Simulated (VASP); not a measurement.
Here is a VASP 6.6.1 calculation.

Contents of INCAR:

```
PREC = Accurate ; ENCUT = 520
EDIFF = 1E-6 ; ISMEAR = 0
SIGMA = 0.1 ; LREAL = F
LASPH = T ; NELM = 100
ALGO = Fast ; ISIF = 2
LWAVE = F ; LCHARG = F
GGA = PE ; NBANDS = 35
```

Contents of KPOINTS:

```
regular mesh
0
Gamma
  8 8 8
```

POSCAR

```
Ca2Se
1.0
   -3.5037823884      3.5037823884      3.6628224008
    3.5037823884     -3.5037823884      3.6628224008
    3.5037823884      3.5037823884     -3.6628224008
Ca Se
4 2
Direct
    0.1912303338      0.6912303338      0.8824606676
    0.6912303338      0.8087696662      0.5000000000
    0.8087696662      0.3087696662      0.1175393324
    0.3087696662      0.1912303338      0.5000000000
    0.7500000000      0.7500000000      0.0000000000
    0.2500000000      0.2500000000      0.0000000000
```

Potentials or basis: VASP PAW PBE potentials, release 64 (Ca_sv, Se).

Run with:

```console
$ cat potpaw_PBE.64/Ca_sv/POTCAR potpaw_PBE.64/Se/POTCAR > POTCAR
$ mpirun -np 1 vasp_std > vasp.out
```

**Question.** What does it give for the band gap on the k mesh?

**Answer.** None (metal or under the smearing width).

**Question.** Predict the pressure.

**Answer.** 0.1 GPa.

Forces on the atoms (eV/Å):
```
Ca  -0.002 -0.002  0.000
Ca   0.002 -0.002  0.000
Ca   0.002  0.002  0.000
Ca  -0.002  0.002  0.000
Se   0.000  0.000  0.000
Se   0.000  0.000  0.000
```

Run time: the PBE single point behind this (6 atoms in its input) took 12 min of wall time on one MPI rank of Intel Xeon Platinum 8488C (Sapphire Rapids). The host was shared with other jobs.
